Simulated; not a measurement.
The calculation used an electronic-structure code, DFT PBE, scalar-relativistic, plane waves, PAW. All cells share a 420 eV cutoff and Γ-centred k meshes spaced at most about 0.3 Å⁻¹ (about 0.25 or finer for metals, 2π included). No spin polarisation.

These are static total energies at zero pressure.

Compare these two cells of Sc₃InB, each relaxed at this level.

1.

```cif
data_structure
_symmetry_space_group_name_H-M 'P6/mmm'
_symmetry_Int_Tables_number 191
_cell_length_a 6.1689
_cell_length_b 6.1689
_cell_length_c 6.2209
_cell_angle_alpha 90.000
_cell_angle_beta 90.000
_cell_angle_gamma 120.000
_cell_volume 205.03
loop_
_atom_site_label
_atom_site_type_symbol
_atom_site_symmetry_multiplicity
_atom_site_Wyckoff_symbol
_atom_site_fract_x
_atom_site_fract_y
_atom_site_fract_z
_atom_site_occupancy
Sc1 Sc 6 i 0.50000 0.50000 0.75136 1
In1 In 1 b 0.00000 0.00000 0.50000 1
In2 In 1 a 0.00000 0.00000 0.00000 1
B1 B 2 d 0.66667 0.33333 0.50000 1
```

2.

```cif
data_structure
_symmetry_space_group_name_H-M 'I4mm'
_symmetry_Int_Tables_number 107
_cell_length_a 4.7107
_cell_length_b 4.7107
_cell_length_c 9.3481
_cell_angle_alpha 90.000
_cell_angle_beta 90.000
_cell_angle_gamma 90.000
_cell_volume 207.44
loop_
_atom_site_label
_atom_site_type_symbol
_atom_site_symmetry_multiplicity
_atom_site_Wyckoff_symbol
_atom_site_fract_x
_atom_site_fract_y
_atom_site_fract_z
_atom_site_occupancy
Sc1 Sc 4 b 0.50000 0.00000 0.00085 1
Sc2 Sc 2 a 0.50000 0.50000 0.23614 1
In1 In 2 a 0.00000 0.00000 0.24363 1
B1 B 2 a 0.50000 0.50000 0.00220 1
```

Task: Which form is favoured at zero pressure, and by what margin per atom?

Result: Cell 2 is lower, by 90 meV/atom. Cell 1 has space group P6/mmm (No. 191), 20.5 Å³/atom and no gap on its mesh; cell 2 has space group I4mm (No. 107), 20.7 Å³/atom and no gap. Counting In or Sc atoms around B (for each partner element, those within 1.25 times its shortest distance or 1.15 times the sum of covalent radii, where it is the nearest in units of that sum or under 1.3; a plus sign parts groups by distance over the sum of covalent radii), cell 1 has B 6 and cell 2 has B 5+1. Both come from invented guesses. The lowest form computed isn't among them: it has the antiperovskite type, space group Pm-3m (No. 221), 20.6 Å³/atom, is reached from a cell as deposited in COD and lies 156 meV/atom below the best shown.

Cells relaxed within their symmetry can be saddle points. Some types were kept out of the candidates beforehand, so the set may lack a known form.
